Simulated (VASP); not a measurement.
The system is MgSnO2.

```
Mg Sn O
1.0
     3.90339    0.00000    0.00000
     0.00000    3.90339    0.00000
     0.00000    0.00000    3.64187
Mg Sn O
1 1 2
Direct
  0.00000 0.00000 0.00000
  0.50000 0.50000 0.00000
  0.00000 0.50000 0.50000
  0.50000 0.00000 0.50000
```

The cell was built by a generator and needn't be a form met in nature.

```yaml
Program: VASP 6.6.1
Task: relaxation of cell and atoms
Functional: PBE
Potentials_or_basis: VASP PAW PBE potentials, release 64 (Mg, Sn_d, O)
Cutoff: 520 eV
k_mesh: 4 × 4 × 4
Occupations: gaussian, width 0.15 eV
Spin: no spin polarisation
```

At the start: pressure -4.7 GPa; volume 13.87 Å³/atom.

Q: How do energy, volume and symmetry change on relaxing?

A: Over 5 steps the energy falls by 468.4 meV/atom and the volume is 12.95 Å³/atom (-6.6 %); space group P4/mmm (No. 123, to 0.05 Å).

The path:
| step | energy change (eV) | largest force (eV/Å) | pressure (GPa) | volume (Å³) |
| --- | --- | --- | --- | --- |
| 1 | 0.0000 | 0.0000 | -4.74 | 55.49 |
| 2 | -1.8659 | 0.0000 | 1.54 | 51.18 |
| 3 | -1.8685 | 0.0000 | 1.66 | 51.01 |
| 4 | -1.8731 | 0.0000 | -0.85 | 52.03 |
| 5 | -1.8735 | 0.0000 | -0.06 | 51.80 |

Final structure:
```
Mg Sn O
1.0
     4.16742    0.00000    0.00000
     0.00000    4.16742    0.00000
     0.00000    0.00000    2.98284
Mg Sn O
1 1 2
Direct
  0.00000 0.00000 0.00000
  0.50000 0.50000 0.00000
  0.00000 0.50000 0.50000
  0.50000 0.00000 0.50000
```

Caveat: the k mesh is coarse (spacing up to 0.43 Å⁻¹), so the values aren't converged.

Cost: the PBE cell relaxation behind this (4 atoms in its input) needed 22 s on one MPI rank of Intel Xeon Platinum 8488C (Sapphire Rapids). Command: `mpirun -np 1 vasp_std > vasp.out`. The host was shared with other jobs, which can slow a run.
